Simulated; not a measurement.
Theory: DFT PBE, scalar-relativistic, plane waves, PAW. All cells share a 420 eV cutoff and Γ-centred k meshes spaced about 0.3 Å⁻¹ or finer (0.25 for metals, 2π included). No spin polarisation.

Relaxed forms of Hf2SiO4:

Cell 1.

Space group C2/m (No. 12). a = 10.987 Å, b = 3.378 Å, c = 5.927 Å, α = 90.00°, β = 102.67°, γ = 90.00°
| atom | site | symmetry | x | y | z |
| --- | --- | --- | --- | --- | --- |
| Hf | 4i | m | 0.7675 | 0.0000 | 0.7489 |
| Si | 2a | 2/m | 0.0000 | 0.0000 | 0.0000 |
| O | 4i | m | 0.8141 | 0.0000 | 0.4119 |
| O | 4i | m | 0.6480 | 0.0000 | 0.9848 |

Cell 2.

Space group P-3m1 (No. 164). a = 3.207 Å, b = 3.207 Å, c = 16.429 Å, α = 90.00°, β = 90.00°, γ = 120.00°
| atom | site | symmetry | x | y | z |
| --- | --- | --- | --- | --- | --- |
| Hf | 2c | 3m. | 0.0000 | 0.0000 | 0.6711 |
| Si | 1a | -3m. | 0.0000 | 0.0000 | 0.0000 |
| O | 2d | 3m. | 0.3333 | 0.6667 | 0.6108 |
| O | 2d | 3m. | 0.6667 | 0.3333 | 0.7314 |

Problem. Order them by Kohn–Sham gap, widest first, and say which is lowest in energy.

Solution. Gaps on the mesh: 0.75 eV for cell 1, none for cell 2. Lowest in energy is cell 2; cell 1 lies 125 meV/atom higher. The widest gap doesn't belong to the lowest form. Counting O atoms around Hf and Si (those within 1.25 times the shortest such distance or 1.15 times the sum of covalent radii, 1.27 where that leaves under three; a plus sign parts nearer from farther groups; the shortest distance is added where it exceeds 1.18 times the sum of covalent radii): cell 1 (C2/m, 15.3 Å³/atom) has Hf 6, Si 4 from 2.4 Å; cell 2 (P-3m1, 20.9 Å³/atom) has Hf 6, Si 6+6 from 4.8 Å.

Gaps are read on each cell's k mesh and can be smaller between its points; Kohn–Sham gaps at this level usually fall short of measured ones, and a small gap can close altogether. No dispersion correction is applied, so the spacing and binding between layers, chains or molecules are poorly described (P-3m1), and this can change margins and order among such cells. These runs have no spin–orbit coupling, which can matter for Hf. Cell 2 has imaginary phonons (to 321i cm⁻¹), so it is a saddle point at this level. A kick in its own cell came back all the same. Other cells relaxed within their symmetry can be saddle points. Some candidate types were left out of the draw beforehand, so a known form may be missing.

The composition is oxygen-poor for a silicate: with Hf(IV) and oxide ions the charges already balance, leaving Si formally zero-valent. Neither cell contains the SiO4 tetrahedra of hafnon, HfSiO4. The lower-energy cell instead separates into HfO2 layers and flat sheets of Si, whose nearest oxygens at 4.8 Å are not bonded to it. Its metallic character therefore probably comes from partly filled Si p bands, not from the d⁰ oxide layers. In the C2/m cell the Si–O contacts from 2.4 Å are also far too long for normal silicate bonds, but the coordinates place Hf within bonding range of Si. Hf–Si bonding may take up the Si valence electrons and open the gap, though apparently at a cost in energy.

The ordering suggests a tendency to separate into HfO2 and elemental Si, but it doesn't establish a stable ternary compound. Because the Si sheet is stretched and open-shell, magnetic order could also alter its metallic state.

Wall times, where recorded: PBE cell relaxation (2 runs, 7 atoms), 2.9 to 4.8 min each on one thread; PBE phonon run, 27 min on 3 threads. They ran on Intel Xeon at 2.5 GHz (Skylake/Cascade Lake). Launch command of the longest: `dft run input.yaml --threads 3 --pin off --max-ram 7680MiB --backend cpu --events-out ev --progress --plain --runs-dir out`. Each time covers all that its run computed. The hosts were shared, so the times are rough. The program was a development build.
